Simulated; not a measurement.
All numbers below come from an electronic-structure code, DFT PBE, scalar-relativistic, plane waves, PAW. All cells share a 420 eV cutoff and Γ-centred k meshes spaced at most about 0.3 Å⁻¹ (about 0.25 or finer for metals, 2π included). No spin polarisation in the final relaxations.

Each of these unrelaxed guesses is relaxed in cell and atoms within its symmetry. A guess keeps its type if space group and coordination stay and the shape of the cell changes little (axis ratios within about 15 %, angles within 6°); the volume may change.

1. MgBe

```
CELL_PARAMETERS angstrom
2.92475 0.00000 0.00000
-1.46238 2.53291 0.00000
0.00000 0.00000 4.23164
ATOMIC_POSITIONS crystal
Mg 0.33333 0.66667 0.50000
Be 0.00000 0.00000 0.00000
```

2. LiNb3P

```
CELL_PARAMETERS angstrom
4.20788 0.00000 0.00000
0.00000 4.20788 0.00000
0.00000 0.00000 4.20788
ATOMIC_POSITIONS crystal
Li 0.00000 0.00000 0.00000
Nb 0.50000 0.50000 0.00000
Nb 0.00000 0.50000 0.50000
Nb 0.50000 0.00000 0.50000
P 0.50000 0.50000 0.50000
```

3. Ge3P2

```
CELL_PARAMETERS angstrom
3.06875 1.77174 2.54099
-3.06875 1.77174 2.54099
0.00000 -3.54348 2.54099
ATOMIC_POSITIONS crystal
Ge 0.24521 0.75479 0.50000
Ge 0.50000 0.24521 0.75479
Ge 0.75479 0.50000 0.24521
P 0.25404 0.25404 0.25404
P 0.74596 0.74596 0.74596
```

Problem. Which keep their type?

Solution. Guesses 1 and 2 keep their type.

```tsv
guess	kept	start group	end group	V start (Å³/atom)	V end	b/a and c/a, end over start	nearest neighbours start	nearest neighbours end
1	yes	P-6m2	P-6m2	15.7	15.4	1.00, 1.01	Be 12, Mg 12	Be 12, Mg 12
2	yes	Pm-3m	Pm-3m	14.9	20.2	1.00, 1.00	Li 12, Nb 2, P 6	Li 12, Nb 2, P 6
3	no	R32	R32	16.6	22.1	1.00, 1.29	Ge 8, P 6	Ge 2, P 3
```

Neighbours count within 15 % of an atom's shortest distance; end groups are read at 0.02 Å (0.05 Å in metals).

No dispersion correction is applied, so the spacing and binding between layers, chains or molecules are poorly described (Ge3P2 R32). A magnetic state wasn't ruled out in cells without spin, among them LiNb3P Pm-3m. Cells relaxed within their symmetry can be saddle points.

Timing: 3 of the runs behind this (PBE cell relaxation; inputs of 2 to 5 atoms) took 23 to 76 s of wall time each, on one thread of various Arm Neoverse and Intel Xeon processors. Launch command: `dft run input.yaml --threads 1 --pin off --max-ram 2048MiB --backend cpu --events-out ev --progress --plain --runs-dir out`. The hosts were shared, and the program was a development build.
